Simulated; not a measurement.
Crystal: BaCu.

```
Ba Cu
1.0
     0.00000    2.98757    2.98757
     2.98757    0.00000    2.98757
     2.98757    2.98757    0.00000
Ba Cu
1 1
Direct
  0.00000 0.00000 0.00000
  0.50000 0.50000 0.50000
```

The cell was built by a generator and needn't be a form met in nature.

```yaml
Program: an electronic-structure code
Task: relaxation of cell and atoms
Functional: r2SCAN
Dispersion: rVV10
Potentials_or_basis: built-in PAW
Cutoff: "500 eV (not typed: the program's choice for these potentials)"
k_mesh: 8 × 8 × 8
Occupations: fermi-dirac, width 0.05 eV
Spin: no spin polarisation
```

At the start: volume 26.67 Å³/atom.

**Question.** Where does the relaxation end?

**Answer.** It ends after 6 steps and the volume is 34.67 Å³/atom (+30.0 %); space group Fm-3m (No. 225, to 0.05 Å).

Step by step:
| step | energy change (eV) | largest force (eV/Å) | volume (Å³) |
| --- | --- | --- | --- |
| 1 | 0.0000 | 0.0000 | 53.33 |
| 2 | -0.3157 | 0.0000 | 61.52 |
| 3 | -0.3849 | 0.0000 | 67.10 |
| 4 | -0.3899 | 0.0000 | 69.01 |
| 5 | -0.3900 | 0.0000 | 69.33 |
| 6 | -0.3938 | 0.0000 | 69.33 |

Final structure:
```xyz
2
Lattice="0.0000 3.2607 3.2607 3.2607 0.0000 3.2607 3.2607 3.2607 0.0000" Properties=species:S:1:pos:R:3 pbc="T T T"
Ba    0.0000    0.0000    0.0000
Cu    3.2607    3.2607    3.2607
```

Caveat: the volume moved by over 15 %; the plane-wave basis is chosen anew once the cell has moved, so the energies of steps on either side of that aren't comparable; pairwise dispersion overbinds metals, which lowers pressure and volume; the PAW data sets come from PBE, with cores solved anew for the run's functional, which leaves a small shift of forces and pressure.

The run behind this (2 atoms in its input) needed 20 s on 2 threads of Intel Xeon 6975P-C (Granite Rapids), with a peak memory of 0.75 GiB. Command: `dft run input.yaml --threads 2 --pin off --max-ram 5632MiB --backend cpu --events-out ev --progress --plain --runs-dir out`. The host was shared, so the time is rough. The program was a development build.
